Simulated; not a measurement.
What strain does to CuI (zincblende)

CuI in the zincblende structure, relaxed with r2SCAN in a PAW code. It is cubic, F-43m (No. 216); conventional cell a = 6.024 Å, 27.33 Å³ an atom. Cu is surrounded by 4 I at 2.61 Å; I is surrounded by 4 Cu at 2.61 Å.

The axes x, y and z are those of this cell:
```yaml
crystal:
  lattice:
    - [0.00000, 3.01203, 3.01203]
    - [3.01203, 0.00000, 3.01203]
    - [3.01203, 3.01203, 0.00000]
  atoms:
    - { symbol: Cu, position: [0.00000, 0.00000, 0.00000] }
    - { symbol: I, position: [0.25000, 0.25000, 0.25000] }
```

Unstrained: The PBE gap is direct at Γ: 1.173 eV. r2SCAN gives a direct gap of 1.667 eV at Γ. With HSE06 the gap is 2.670 eV and direct, at Γ. Meshes: PBE 8×8×8, r2SCAN 8×8×8, HSE06 6×6×6. Strains are changes of length per length, and xy shears are angles. After each strain the atoms were relaxed again with r2SCAN within the symmetry that the strain leaves, so tilts or polar shifts that break it weren't tested; points keep the names that they have in the unstrained zone. Calculated for a static, non-magnetic cell.

Changes of the least gap in eV (an overlap counts as a negative gap):

| strain | volume change (%) | space group | PBE | r2SCAN | HSE06 | energy rise, r2SCAN (meV/atom) |
| --- | --- | --- | --- | --- | --- | --- |
| biaxial +1.79 % in x and y, z held | +3.6 | I-4m2 | -0.111 | -0.120 | -0.093 | 5.0 |
| uniaxial +4.52 % along z | +4.5 | I-4m2 | -0.141 | -0.152 | -0.119 | 9.4 |
| xy shear, engineering strain (angle) +2.56 % | 0.0 | Imm2 | -0.022 | -0.022 | -0.032 | 1.3 |

Biaxial +1.79 % in x and y, z held. HSE06: the gap goes from 2.670 to 2.577 eV (-0.093 eV); with r2SCAN the top three valence levels at Γ, degenerate before, become 1+2 from the top over 27 meV. Stress change with r2SCAN, compression positive: xx -1.52, yy -1.52, zz -1.20 GPa.

Uniaxial +4.52 % along z, other directions held. HSE06: the gap goes from 2.670 to 2.551 eV (-0.119 eV); with r2SCAN the top three valence levels at Γ, degenerate before, become 2+1 from the top over 78 meV. Stress change with r2SCAN, compression positive: xx -1.44, yy -1.44, zz -2.32 GPa.

Xy shear, engineering strain (angle) +2.56 %. HSE06: the gap goes from 2.670 to 2.638 eV (-0.032 eV); with r2SCAN the top three valence levels at Γ, degenerate before, become 1+1+1 from the top over 33 meV. Stress change with r2SCAN, compression positive: xx 0.00, yy 0.00, zz 0.00, xy -0.59 GPa.

Spin-orbit coupling is left out, which matters wherever the heavy atoms make up the band edges.

The meshes of the hybrids are coarse, so their gaps aren't converged to the digits shown.

The splittings at Γ are without spin-orbit coupling, which regroups them where it is of like size or larger.

Wall time of the runs with 2 atoms in the input: PBE single point (4 runs), 2.6 to 5.8 s each; r2SCAN single point (4 runs), 7.4 to 14 s each; HSE06 single point (4 runs), 60 s to 4.4 min each. They ran on 2 to 4 threads (processor not recorded). Launch command of the longest: `dft run input.yaml --threads 2 --pin off --max-ram 2211MiB --backend cpu --events-out ev --progress --plain --runs-dir out`. This isn't a like-for-like benchmark. The program was a development build.
